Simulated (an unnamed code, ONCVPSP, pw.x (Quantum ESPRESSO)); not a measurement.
What a changed setting does to a pw.x run (fcc W)

Potential: optimised norm-conserving Vanderbilt (ONCV), ONCVPSP 4.0.1.1 (patched build), LDA (Perdew-Wang 92); core [Kr] 4d10 4f14, reference 5s2 5p6 5d4 6s2; waves: 5s+6s: rc 2.00 bohr, ncon 4, nbas 8, qcut 7.4 1/bohr, 2 projectors; 5p: rc 1.75 bohr, ncon 4, nbas 8, qcut 6.9 1/bohr, 2 projectors, debl 1.7 Ha; 5d: rc 2.45 bohr, ncon 3, nbas 7, qcut 6.1 1/bohr, 2 projectors, debl 2.2 Ha; local part: polynomial inside 1.10 bohr (lpopt 5, dvloc0 6 Ha); core correction: none.

The reference run (k-mesh 14³, cutoffs 50/200 Ry, Fermi–Dirac 0.01 Ry, mixing_beta 0.4, conv_thr 1e-9, no spin) gives -4.32 GPa at 15.687 Å³/atom, where all-electron LAPW gives 0.24 GPa. This run, with its own iteration cap, changes ecutrho/ecutwfc to 1, a wrong or extreme entry chosen on purpose.

```
&control
  calculation='scf', prefix='x', pseudo_dir='./', outdir='./tmp', tstress=.true., disk_io='none'
/
&system
  ibrav=0, nat=1, ntyp=1, ecutwfc=50, ecutrho=50, nbnd=15,
  occupations='smearing', smearing='fd', degauss=0.01
/
&electrons
  conv_thr=1e-09, mixing_beta=0.4, electron_maxstep=70
/
ATOMIC_SPECIES
W 1.0 W.UPF
CELL_PARAMETERS angstrom
  0.00000000 1.98687235 1.98687235
  1.98687235 0.00000000 1.98687235
  1.98687235 1.98687235 0.00000000
ATOMIC_POSITIONS crystal
W 0.0000 0.0000 0.0000
K_POINTS automatic
14 14 14 0 0 0
```

```bash
pw.x < W.scf.in > W.scf.out
```

Question: How does the run end?

Answer: It stops with "set_cutoff: ecutrho <= ecutwfc?!?".

```
Error in routine set_cutoff (1):
     ecutrho <= ecutwfc?!?
```

Cost: one of the runs behind this, made with ONCVPSP, took 4.6 s on one thread of Arm Neoverse V2. Command: `oncvpsp.x < W.dat > W.out`. The host was shared with other jobs. Quantum ESPRESSO was version 7.5.
